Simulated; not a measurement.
Method: DFT PBE, scalar-relativistic, plane waves, PAW. All cells share a 420 eV cutoff and Γ-centred k meshes spaced at most about 0.3 Å⁻¹ (about 0.25 or finer for metals, 2π included). No spin polarisation in the final relaxations.

Temperature and zero-point effects are left out.

Two forms of Sn3GeSe4 were relaxed alike.

A.

```xyz
8
Lattice="-2.9874 2.9874 5.9667 2.9874 -2.9874 5.9667 2.9874 2.9874 -5.9667" Properties=species:S:1:pos:R:3 pbc="T T T"
Sn    0.0000    0.0000    0.0000
Sn    0.0000    2.9874    2.9833
Sn    2.9874    0.0000    2.9833
Ge    0.0000    0.0000    5.9667
Se    0.0000    0.0000    8.8438
Se    0.0000    0.0000    3.0896
Se    0.0000    2.9874    0.0000
Se    2.9874    0.0000    0.0000
```

B.

```xyz
8
Lattice="5.9716 0.0000 0.0000 0.0000 5.9716 0.0000 0.0000 0.0000 5.9716" Properties=species:S:1:pos:R:3 pbc="T T T"
Sn    2.9858    0.0000    0.0000
Sn    0.0000    0.0000    2.9858
Sn    0.0000    2.9858    0.0000
Ge    2.9858    2.9858    2.9858
Se    0.0000    2.9858    2.9858
Se    2.9858    2.9858    0.0000
Se    0.0000    0.0000    0.0000
Se    2.9858    0.0000    2.9858
```

Question: Which placement of the atoms is lower in energy, and by how much?

Answer: They are level within the accuracy (4 meV/atom apart, with A the lower in these runs). The two share one framework of sites and differ in which element sits where. A has Sn and Ge ordered on rock salt sites, space group I4/mmm (No. 139), 26.6 Å³/atom and no gap on its mesh; B has Sn and Ge ordered on rock salt sites, space group Pm-3m (No. 221), 26.6 Å³/atom and no gap. Counting Ge or Se atoms around Sn (for each partner element, those within 1.25 times its shortest distance or 1.15 times the sum of covalent radii, where it is the nearest in units of that sum or under 1.3), A and B both have Sn 6. In A, around Sn on a site of symmetry 4/mmm lie 6 Se at 2.99–3.09 Å; Ge is surrounded by 6 Se at 2.88–2.99 Å; Se on a site of symmetry 4mm has 1 Ge at 2.88 Å and 5 Sn at 2.99–3.09 Å; 2 more sites not described. In B, Sn is surrounded by 6 Se at 2.99 Å; Ge is surrounded by 6 Se at 2.99 Å; around Se on a site of symmetry 4/mmm lie 2 Ge at 2.99 Å and 4 Sn at 2.99 Å; 1 more site not described. Both come from invented guesses. A third cell relaxed alike, in Cmmm, lies 6 meV/atom below the lower of the two.

The zero gap of Pm-3m may come from the functional, which often closes small gaps. Cells relaxed within their symmetry can be saddle points.

Cost: 3 of the runs behind this (PBE cell relaxation; inputs of 8 atoms) needed 42 s to 5.4 min of wall time each, on one thread of Arm Neoverse V2. Launch command: `dft run input.yaml --threads 1 --pin off --max-ram 2560MiB --backend cpu --events-out ev --progress --plain --runs-dir out`. The hosts were shared, and the program was a development build.
